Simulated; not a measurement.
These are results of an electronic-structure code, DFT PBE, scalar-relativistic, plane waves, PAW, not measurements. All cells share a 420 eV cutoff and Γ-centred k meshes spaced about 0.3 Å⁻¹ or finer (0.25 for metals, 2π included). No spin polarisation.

All energies are static (0 K, no zero-point motion).

Compare these two cells of Lu₂SiO₅, each relaxed at this level.

A.

```yaml
crystal:
  lattice:
    - [5.54057, -2.77230, 0.00000]
    - [5.54057, 2.77230, 0.00000]
    - [-3.84643, 0.00000, 6.53264]
  atoms:
    - { symbol: Lu, position: [0.33400, 0.33400, 0.76386] }
    - { symbol: Lu, position: [0.66600, 0.66600, 0.23614] }
    - { symbol: Lu, position: [0.97406, 0.97406, 0.19965] }
    - { symbol: Lu, position: [0.02594, 0.02594, 0.80034] }
    - { symbol: Si, position: [0.64964, 0.64964, 0.63838] }
    - { symbol: Si, position: [0.35036, 0.35036, 0.36162] }
    - { symbol: O, position: [0.79937, 0.79937, 0.60859] }
    - { symbol: O, position: [0.54055, 0.54055, 0.38368] }
    - { symbol: O, position: [0.93482, 0.42002, 0.76367] }
    - { symbol: O, position: [0.42002, 0.93482, 0.76367] }
    - { symbol: O, position: [0.20063, 0.20063, 0.39141] }
    - { symbol: O, position: [0.45945, 0.45945, 0.61632] }
    - { symbol: O, position: [0.57998, 0.06518, 0.23633] }
    - { symbol: O, position: [0.06518, 0.57998, 0.23633] }
    - { symbol: O, position: [0.74864, 0.25136, 0.00000] }
    - { symbol: O, position: [0.25136, 0.74864, 0.00000] }
```

B.

```yaml
crystal:
  lattice:
    - [7.41113, -2.63952, 0.00000]
    - [7.41113, 2.63952, 0.00000]
    - [0.00000, 0.00000, 5.36317]
  atoms:
    - { symbol: Lu, position: [0.47237, 0.88269, 0.07954] }
    - { symbol: Lu, position: [0.88269, 0.47237, 0.57954] }
    - { symbol: Lu, position: [0.11731, 0.52763, 0.07954] }
    - { symbol: Lu, position: [0.52763, 0.11731, 0.57954] }
    - { symbol: Si, position: [0.80633, 0.19367, 0.92774] }
    - { symbol: Si, position: [0.19367, 0.80633, 0.42774] }
    - { symbol: O, position: [0.04113, 0.95886, 0.14308] }
    - { symbol: O, position: [0.72961, 0.45226, 0.93493] }
    - { symbol: O, position: [0.54774, 0.27039, 0.93493] }
    - { symbol: O, position: [0.95886, 0.04113, 0.64308] }
    - { symbol: O, position: [0.45226, 0.72961, 0.43493] }
    - { symbol: O, position: [0.27039, 0.54774, 0.43493] }
    - { symbol: O, position: [0.23926, 0.22248, 0.82013] }
    - { symbol: O, position: [0.22248, 0.23926, 0.32013] }
    - { symbol: O, position: [0.76074, 0.77752, 0.32013] }
    - { symbol: O, position: [0.77752, 0.76074, 0.82013] }
```

Problem. Which form is favoured at zero pressure, and by what margin per atom?

Solution. They are level within the accuracy (1 meV/atom apart, with B the lower in these runs). A has space group C2/m (No. 12), 12.5 Å³/atom and a gap of 3.92 eV on its mesh; B has space group Cmc2_1 (No. 36), 13.1 Å³/atom and a gap of 3.61 eV. Counting O atoms around Lu and Si (those within 1.25 times the shortest such distance or 1.15 times the sum of covalent radii, 1.27 where that leaves under three; a plus sign parts nearer from farther groups; a slash parts the counts of unlike sites), A has Lu 5/6, Si 4+1 and B has Lu 6, Si 4. Both come from trial cells of a structure search. The part of the Crystallography Open Database at hand lists Lu2SiO5 in space groups No. 14, 15; no cell shown has one of them.

Kohn–Sham gaps at this level usually fall short of measured ones. Cells relaxed within their symmetry can be saddle points.

Cost: of two of the runs behind this (PBE cell relaxation; inputs of 16 atoms), the shorter took 9.5 min of wall time and the longer 15 min, on one thread of Intel Xeon Platinum 8375C (Ice Lake). Launch command: `dft run input.yaml --threads 1 --pin off --max-ram 2560MiB --backend cpu --events-out ev --progress --plain --runs-dir out`. The hosts were shared with other jobs. The program was a development build.
